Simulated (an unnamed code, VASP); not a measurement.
One calculation of LiS, two programs

```
Li S
1.0
     3.21680    0.00000    0.00000
     0.00000    3.21680    0.00000
     0.00000    0.00000   30.00000
Li S
2 2
Cartesian
  0.0000 0.0000 15.0000
  1.6084 1.6084 15.0000
  0.0000 1.6084 16.7294
  1.6084 0.0000 13.2706
```

The cell was built by a generator and needn't be a form met in nature.

Alike in both runs: functional PBE; dispersion D3(BJ); k mesh 12 × 12 × 1; occupations gaussian, width 0.1 eV; no spin polarisation.

The unnamed code relaxed the structure, and its values are those at the end. VASP's run is a single point on that final structure, the one shown.

|  | VASP | unnamed code |
| --- | --- | --- |
| version | VASP 6.6.1 | unnamed code |
| potentials or method | VASP PAW PBE potentials, release 64 (Li_sv, S) | scalar-relativistic, plane waves, PAW |
| plane-wave cutoff (eV) | 520 | 420 |
| valence electrons in the cell | 18 | 18 |

VASP gave:

* gap on the k mesh at the Fermi level (eV): none
* work function, face that differs most (eV): 6.88

Question: What did the unnamed code give for the same quantities?

Answer: gap on the k mesh at the Fermi level (eV): none; work function, face that differs most (eV): 6.90.

A gap of «none» marks a metal or a gap that the smearing closes.
